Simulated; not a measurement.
Computed with DFT PBE, scalar-relativistic, plane waves, PAW. Settings: cutoff 420 eV, Γ-centred meshes spaced at most about 0.3 Å⁻¹, and about 0.25 Å⁻¹ or finer for metals (2π included), Gaussian smearing. Spin is collinear in cells that carry moments; the others ran without spin or lost their moments.

All energies are static (0 K, no zero-point motion).

Question: Order these relaxed structures of Ni2SeF2 by energy, lowest first, with the energy over the lowest of them.
1.
(parallel moments up to 0.7 μB)
```
Ni Se F
1.0
     3.69210    0.00000    0.00000
     0.00000    3.69210    0.00000
     0.00000    0.00000    5.30734
Ni Se F
2 1 2
Direct
  0.00000 0.00000 0.00000
  0.50000 0.50000 0.50000
  0.50000 0.50000 0.00000
  0.00000 0.50000 0.50000
  0.50000 0.00000 0.50000
```

2.
(opposed moments near 1.0 μB)
```
Ni Se F
1.0
     3.31164    0.00000    0.00000
    -1.65582    2.86797    0.00000
     0.00000    0.00000    7.45301
Ni Se F
2 1 2
Direct
  0.33333 0.66667 0.29692
  0.66667 0.33333 0.70308
  0.00000 0.00000 0.50000
  0.66667 0.33333 0.17413
  0.33333 0.66667 0.82587
```

3.
(no moments)
```
Ni Se F
1.0
     3.28687    0.00000    0.00000
    -1.64343    2.84651    0.00000
     0.00000    0.00000    7.40745
Ni Se F
2 1 2
Cartesian
  1.6434 0.9488 2.2495
  0.0000 1.8977 5.1579
  0.0000 0.0000 3.7037
  0.0000 1.8977 1.3285
  1.6434 0.9488 6.0790
```

Answer: 2 (0 meV/atom), 3 (36 meV/atom), 1 (226 meV/atom). Forms: cell 2 P-3m1; cell 3 P-3m1; cell 1 P4/mmm. Counting F or Se atoms around Ni (for each partner element, those within 1.25 times its shortest distance or 1.15 times the sum of covalent radii, where it is the nearest in units of that sum or under 1.3; a plus sign parts groups by distance over the sum of covalent radii; a slash parts the counts of unlike sites): cell 2 has Ni 3+3; cell 3 has Ni 3+3; cell 1 has Ni 4/6. All come from invented guesses.

No dispersion correction is applied, so the spacing and binding between layers, chains or molecules are poorly described (P-3m1 at 14.2 Å³/atom, P-3m1 at 13.9 Å³/atom), and this can change margins and order among such cells. A magnetic state wasn't ruled out in cells without spin, among them P-3m1 at 13.9 Å³/atom. No Hubbard U is applied to the 3d shell of Ni. The magnetic state reached may not be the lowest. Cells relaxed within their symmetry can be saddle points. Some candidate types were left out of the draw beforehand, so a known form may be missing.
